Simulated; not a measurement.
How far do frozen cores hold at 0.4 of the volume?

The program under PBE, scalar-relativistic: all-electron LAPW against the default frozen-core PAW files and norm-conserving files, on the same cells and meshes. Each crystal is compressed to 0.4 of its own relaxed volume, with k spacings near 0.17 Å⁻¹ and smearing of 0.05 to 0.1 eV; spin polarisation is left out. The structure types needn't be the stable ones.

Task: For which of Hg (simple hexagonal), Cl (fcc), K (simple hexagonal), Nb (beta tin), ZrS (zincblende), TiAs (zincblende) does the PAW pressure depart most from LAPW, and by how much?

Result: TiAs (zincblende), by -1.05 %. All values:

| crystal | V (Å³/atom) | P LAPW (GPa) | PAW − LAPW (%) | energy rise, PAW − LAPW (meV/atom) | norm-conserving − LAPW (%) |
| --- | --- | --- | --- | --- | --- |
| Hg (simple hexagonal) | 11.32 | 377.7 | -0.05 | -1 | 0.40 |
| Cl (fcc) | 8.49 | 238.8 | -0.27 | -9 | -0.16 |
| K (simple hexagonal) | 30.68 | 13.85 | -0.01 | 0 | -0.02 |
| Nb (beta tin) | 7.68 | 819.8 | -0.17 | -15 | -0.22 |
| ZrS (zincblende) | 9.49 | 457.7 | 0.06 | 0 | -0.18 |
| TiAs (zincblende) | 9.60 | 372.4 | -1.05 | -28 | 0.17 |

Time and hardware: 105 timed runs behind this took 1.1 s to 1.9 min of wall time each (median 6.4 s), on one thread of various Arm Neoverse and Intel Xeon processors. Launch command: `dft run input.yaml --threads 1 --pin off --max-ram 2048MiB --backend cpu --events-out ev --progress --plain --runs-dir out`. The hosts were shared with other jobs. The program was a development build.
